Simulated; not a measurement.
## Convergence of CoN

```
Co N
1.0
     0.00000    2.00063    2.00063
     2.00063    0.00000    2.00063
     2.00063    2.00063    0.00000
Co N
1 1
Direct
  0.00000 0.00000 0.00000
  0.50000 0.50000 0.50000
```

Atom numbers follow the list: Co1, N2.

The conventional cell has a = 4.001 Å, b = 4.001 Å, c = 4.001 Å, α = 90.00°, β = 90.00°, γ = 90.00°. Co (atom 1) is surrounded by 6 N at 2.00 Å. N (atom 2) has 6 Co at 2.00 Å as nearest neighbours.

The structure comes from a relaxation in the same program, started in the rocksalt type, and has space group Fm-3m. Whether it is a known phase or the ground state wasn't checked.

Other magnetic orders may lie lower; this is the state that the run reached.

All numbers below come from an electronic-structure code, DFT, PBE, all-electron LAPW, scalar-relativistic.

Settings: a Γ-centred 14×14×14 k mesh, Fermi–Dirac smearing of 0.08 eV, basis error target 1 meV/atom, spin-polarised from start moments Co1 2 μB. One setting is then changed at a time.

| LAPW cutoff (eV) | free energy less the base's (meV/atom) | P (GPa) | moment (μB) |
| --- | --- | --- | --- |
| 397 (base) | 0.0 | -0.08 | 0.153 |
| 120 | 684 | 11.97 | 0.258 |
| 150 | 245 | 3.89 | ? |
| 260 | 8.4 | ? | 0.153 |
| 500 | -0.3 | -0.08 | 0.153 |

(1) What belongs in the row "260", column "P (GPa)"?

(2) What belongs in the row "150", column "moment (μB)"?

Answers

(1) 0.02.

(2) 0.204.

Timing: 5 timed runs behind this (inputs of 2 atoms) took 22 to 89 s of wall time each (median 32 s), on one thread (processor not recorded). The program was a development build.
